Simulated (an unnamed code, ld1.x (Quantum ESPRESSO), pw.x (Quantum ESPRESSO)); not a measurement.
## Fe: does the ultrasoft potential hold in the solid?

- Element: iron
- Generator: ld1.x (Quantum ESPRESSO) 7.5
- Type: ultrasoft
- Functional: PBEsol
- Relativity: scalar-relativistic
- Frozen core: [Ar]
- Valence charge: 8
- Reference configuration: 3d7 4s1 4p0
- Partial waves: 4s (bound): rcut 2.35, rcutus 2.50 bohr; 4s channel at 0.55 Ry: rcut 2.35, rcutus 2.50 bohr; 4p (bound, empty): rcut 2.70, rcutus 3.15 bohr; 4p channel at 4.8 Ry: rcut 2.70, rcutus 3.15 bohr; 3d (bound): rcut 1.25, rcutus 1.75 bohr; 3d channel at 0.6 Ry: rcut 1.25, rcutus 1.75 bohr
- Local potential: all-electron potential smoothed inside 3.05 bohr (lloc = -1)
- Core correction: none
- Augmentation charge: PSQ, inside the norm-conserving radii

Atomic tests: cutoffs needed: 35 Ry and 55 Ry (the cutoffs (Ry, on a coarse ladder) from which the occupation-weighted sum of valence levels, in a spherical-Bessel basis at the reference potential, stays within 10 and 1 mRy of its value at 400 Ry); ghost test: no extra level below or beside the all-electron valence levels (s, p, d, f tested) (spherical-Bessel basis up to 400 Ry, 20 bohr box); configuration tests: 1 of 7 tests not solved or not reliable.

Crystal test: bcc Fe in pw.x 7.5, no spin, 17³ k-points, Fermi–Dirac smearing 0.01 Ry, cutoffs 70/560 Ry. The lattice is a test structure that the element need not adopt, and mesh and smearing are coarse. Spin polarisation and strong correlation are left out, which matters for this element.

pw.x input:

```
&control
  calculation='scf', prefix='x', pseudo_dir='./', outdir='./tmp', tstress=.true., disk_io='none'
/
&system
  ibrav=0, nat=1, ntyp=1, ecutwfc=70, ecutrho=560, nbnd=11,
  occupations='smearing', smearing='fd', degauss=0.01
/
&electrons
  conv_thr=1e-09, mixing_beta=0.4, electron_maxstep=70
/
ATOMIC_SPECIES
Fe 1.0 Fe.UPF
CELL_PARAMETERS angstrom
  -1.36364758 1.36364758 1.36364758
  1.36364758 -1.36364758 1.36364758
  1.36364758 1.36364758 -1.36364758
ATOMIC_POSITIONS crystal
Fe 0.0000 0.0000 0.0000
K_POINTS automatic
17 17 17 0 0 0
```

```bash
pw.x < Fe.scf.in > Fe.scf.out
```

Question: How does the run end?

Answer: It converges; the pressure is 21.21 GPa against 0.26 GPa from all-electron LAPW. The largest radius (3.15 bohr) exceeds half the bond length (2.23 bohr), so the spheres overlap, which is one possible source of error among others. This is a poor potential for the solid. Atomic configuration tests: 1 of 7 tests not solved or not reliable. The log shows:

```
     number of k points=   165  Fermi-Dirac smearing, width (Ry)=  0.0100
     iteration #  1     ecut=    70.00 Ry     beta= 0.40
     total energy              =     -42.62322783 Ry
     estimated scf accuracy    <       0.41702485 Ry
     iteration #  2     ecut=    70.00 Ry     beta= 0.40
     total energy              =     -42.72388354 Ry
     estimated scf accuracy    <       0.03443293 Ry
     iteration #  3     ecut=    70.00 Ry     beta= 0.40
     total energy              =     -42.73085608 Ry
     estimated scf accuracy    <       0.00069859 Ry
     iteration #  4     ecut=    70.00 Ry     beta= 0.40
     total energy              =     -42.73089893 Ry
     estimated scf accuracy    <       0.00013170 Ry
     iteration #  5     ecut=    70.00 Ry     beta= 0.40
     total energy              =     -42.73091046 Ry
     estimated scf accuracy    <       0.00000467 Ry
     iteration #  6     ecut=    70.00 Ry     beta= 0.40
     total energy              =     -42.73090963 Ry
     estimated scf accuracy    <       0.00000313 Ry
     iteration #  7     ecut=    70.00 Ry     beta= 0.40
     total energy              =     -42.73091031 Ry
     estimated scf accuracy    <       0.00000014 Ry
     iteration #  8     ecut=    70.00 Ry     beta= 0.40
     total energy              =     -42.73091035 Ry
     estimated scf accuracy    <       0.00000003 Ry
     iteration #  9     ecut=    70.00 Ry     beta= 0.40
     the Fermi energy is    15.2440 ev
!    total energy              =     -42.73091035 Ry
     estimated scf accuracy    <          8.4E-10 Ry
     smearing contrib. (-TS)   =      -0.01302643 Ry
     The total energy is F=E-TS. E is the sum of the following terms:
     one-electron contribution =       3.50080634 Ry
     hartree contribution      =       7.62816011 Ry
     xc contribution           =      -8.65512935 Ry
     ewald contribution        =     -45.19172103 Ry
     convergence has been achieved in   9 iterations
          total   stress  (Ry/bohr**3)                   (kbar)     P=      212.08
     Message from routine punch:
     Nothing written, as per user request (disk_io='none')
```

One of the runs behind this needed 2.1 s of wall time on one thread of Arm Neoverse N1. The machine was shared with other jobs.
